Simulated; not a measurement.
AlB2As3 as one 6-atom ordering (P3m1) on the zincblende lattice at its r2SCAN geometry, run at 2 levels of theory. All values are calculated for a non-magnetic cell, which may be hypothetical.

The r2SCAN input:
```yaml
crystal:
  lattice:
    - [3.5790248351, 0.0, 0.0]
    - [-1.7895124175, 3.099526428, 0.0]
    - [0.0, 0.0, 8.9928051876]
  atoms:
    - { symbol: B, position: [0.0, 0.0, -0.0125949104] }
    - { symbol: B, position: [0.6666666667, 0.3333333333, 0.6843054617] }
    - { symbol: Al, position: [0.3333333333, 0.6666666667, 0.3357017184] }
    - { symbol: As, position: [0.6666666667, 0.3333333333, 0.914632368] }
    - { symbol: As, position: [0.3333333333, 0.6666666667, 0.6097936125] }
    - { symbol: As, position: [0.0, 0.0, 0.2181617498] }
kpoints:
  mp_grid: { grid: [12, 12, 4] }
  band_path:
    path:
      - [0.0, 0.0, 0.0]
      - [0.5, 0.0, 0.0]
      - [0.3333333333, 0.3333333333, 0.0]
      - [0.0, 0.0, 0.5]
      - [0.5, 0.0, 0.5]
      - [0.3333333333, 0.3333333333, 0.5]
      - [0.0, 0.348958, 0.322917]
    npoints: 1
hamiltonian:
  xc: r2scan
scf:
  occupations: { method: fixed }
  n_extra_bands: 5
output:
  forces: true
  stress: true
  eigenvalues: true
  write_density: true
  write_potential: true
  elf: true
  volumetric_format: npy
```

Main results, then, where recorded, the levels near the gap in eV from the Fermi energy (columns number the bands from 0), one row a point of the path (Γ, M, K, A, L, H, (0, 0.349, 0.323)):
```
Crystal: 6 atoms, lattice volume = 99.760 Å³
Symmetry: 6 space group operations
Space group: P3m1 (ITA 156)
```
```
Basis set: ecut = 500 eV, 2541 PW (Γ)
k-points: 69 of 576 (time reversal used)
SCF converged after 8 iterations
Free energy (F): -15447.603686 eV
Fermi energy:    9.648211 eV
--- Forces (eV/Å), atoms counted from 1 ---
  atom   1  B       0.00000      0.00000      0.00058
  atom   2  B       0.00000      0.00000      0.00296
  atom   3  Al      0.00000      0.00000      0.00038
  atom   4  As      0.00000      0.00000    -0.00101
  atom   5  As      0.00000      0.00000    -0.00107
  atom   6  As      0.00000      0.00000    -0.00187
--- Stress (GPa, compression-positive) ---
        0.012714       0.000000       0.000000
        0.000000       0.012714       0.000000
        0.000000       0.000000      -0.010113
  P = ⅓ Tr σ = 0.0051 GPa (0.051 kbar)
```
```tsv
band_22	band_23	band_24	band_25	band_26	band_27	band_28	band_29
-1.699	-1.699	-0.987	0.000	0.000	1.126	1.558	2.311
-4.473	-4.208	-3.686	-3.277	-1.795	0.670	0.991	2.050
-6.019	-5.435	-3.666	-3.401	-3.019	1.573	1.655	2.186
-2.552	-1.627	-1.627	-0.134	-0.134	1.115	1.745	3.077
-5.031	-4.430	-3.452	-2.399	-1.591	1.010	1.252	1.963
-5.186	-4.961	-4.183	-4.088	-3.782	2.923	3.117	4.035
-4.156	-3.810	-3.143	-2.142	-1.360	0.616	1.507	2.019
```

The r2SCAN gap is indirect, 0.62 eV (Γ to k = (0, 0.349, 0.323)), below the direct gap of 1.13 eV at Γ.

Problem. Another run on the same cell gave
```
Basis set: ecut = 420 eV, 1921 PW (Γ)
k-points: 14 of 72 (time reversal used)
hybrid outer 1: dexx = +2.339e-2 eV, tail = 1.87e-4 eV
hybrid outer 2: dexx = +3.726e-6 eV, tail = 8.59e-8 eV, Δε = 2.74e-3 eV, ΔF = 5.65e-3 eV/Å
hybrid outer 3: dexx = +5.100e-10 eV, tail = 2.25e-10 eV, Δε = 2.72e-5 eV, ΔF = 6.43e-5 eV/Å
hybrid SCF converged: 3 outer / 18 inner (+6 warm-up)
Free energy (F): -15422.085845 eV
Fermi energy:    9.087229 eV
--- Forces (eV/Å), atoms counted from 1 ---
  atom   1  B       0.00000      0.00000    -0.04353
  atom   2  B       0.00000      0.00000    -0.03914
  atom   3  Al      0.00000      0.00000      0.02744
  atom   4  As      0.00000      0.00000      0.03351
  atom   5  As      0.00000      0.00000      0.11310
  atom   6  As      0.00000      0.00000    -0.09137
--- Stress (GPa, compression-positive) ---
       -0.789495       0.000000       0.000000
        0.000000      -0.789495       0.000000
        0.000000       0.000000      -0.753058
  P = ⅓ Tr σ = -0.7773 GPa (-7.773 kbar)
```
```tsv
band_22	band_23	band_24	band_25	band_26	band_27	band_28	band_29
-1.772	-1.772	-1.025	0.000	0.000	2.304	2.743	3.527
-4.706	-4.436	-3.882	-3.433	-1.910	1.661	2.071	3.199
-6.436	-5.838	-3.829	-3.610	-3.159	2.649	2.698	3.215
-2.670	-1.691	-1.691	-0.132	-0.132	2.293	2.957	4.256
-5.316	-4.658	-3.631	-2.502	-1.690	2.103	2.356	2.975
-5.546	-5.316	-4.381	-4.345	-3.976	4.028	4.184	5.169
-4.367	-3.994	-3.300	-2.212	-1.444	1.648	2.621	3.103
```
Which level of theory gave it?

Solution. It is PBE0, judged by the exchange loop and the size of the gap (a near hybrid could fit too), on 6×6×2; the blocks that differ from the first input, but for the band path:
```yaml
kpoints:
  mp_grid: { grid: [6, 6, 2] }
hamiltonian:
  xc: pbe0
```
With PBE0 the valence top lies at Γ and the conduction bottom at k = (0, 0.349, 0.323), 1.65 eV higher; the smallest vertical gap, at Γ, is 2.30 eV. The lowest empty level at M lies only 14 meV higher, so the place of the conduction bottom isn't settled. With the atoms held, the mean pressure is -0.8 GPa (compression positive). The stress of a hybrid is loosely converged here.

Small level splittings and stresses of the hybrids carry the error of their coarser meshes.

Totals of different functionals can't be compared.

Spin-orbit coupling is left out.

Wall-clock times with 6 atoms in the input: PBE band structure, 9.5 s; r2SCAN single point, 19 s; PBE relaxation, 45 s; r2SCAN relaxation, 58 s; PBE0 single point, 74 s. They ran on 4 threads of Arm Neoverse V1. Launch command: `dft run input.yaml --threads 4 --pin off --max-ram 6451MiB --backend cpu --events-out ev --progress --plain --runs-dir out`. This isn't a like-for-like benchmark. The hosts were shared, so the times are rough. The program was a development build.
